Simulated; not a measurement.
The calculation used an electronic-structure code, DFT PBE, scalar-relativistic, plane waves, PAW, and for the lanthanide a 4f-in-core norm-conserving potential. All cells share a 770 eV cutoff and Γ-centred k meshes spaced at most about 0.3 Å⁻¹ (about 0.25 or finer for metals, 2π included). No spin polarisation.

All energies are static (0 K, no zero-point motion).

Compare these two cells of ErB₄O, each relaxed at this level.

1.

Space group R3m:H (No. 160). a = 3.441 Å, b = 3.441 Å, c = 20.456 Å, α = 90.00°, β = 90.00°, γ = 120.00°
```tsv
atom	site	symmetry	x	y	z
Er	3a	3m	0.6667	0.3333	0.3124
B	9b	.m	0.1666	0.8334	0.1957
B	3a	3m	0.6667	0.3333	0.1682
O	3a	3m	0.3333	0.6667	0.0156
```

2.

Space group P2 (No. 3). a = 3.165 Å, b = 5.046 Å, c = 4.436 Å, α = 90.00°, β = 104.51°, γ = 90.00°
```csv
atom,site,symmetry,x,y,z
Er,1d,2,0.5000,0.7249,0.5000
B,2e,1,0.7260,0.2283,0.4339
B,2e,1,0.7897,0.3610,0.0880
O,1c,2,0.5000,0.6253,0.0000
```

Task: Which is lower in energy, and by how much?

Result: Cell 1 is lower, by 111 meV/atom. Cell 1 has space group R3m (No. 160), 11.7 Å³/atom and no gap on its mesh; cell 2 has space group P2 (No. 3), 11.4 Å³/atom and no gap. Counting B or Er atoms around O (for each partner element, those within 1.25 times its shortest distance or 1.15 times the sum of covalent radii, where it is the nearest in units of that sum or under 1.3; a plus sign parts groups by distance over the sum of covalent radii), cell 1 has O 3 and cell 2 has O 2+2. Cell 1 and cell 2 both hold B–B nets. Both come from invented guesses.

No dispersion correction is applied, so the spacing and binding between layers, chains or molecules are poorly described (R3m), and this can change margins and order among such cells. Cells relaxed within their symmetry can be saddle points.

The lanthanide is trivalent by construction, without f bands, f moments or other valences.
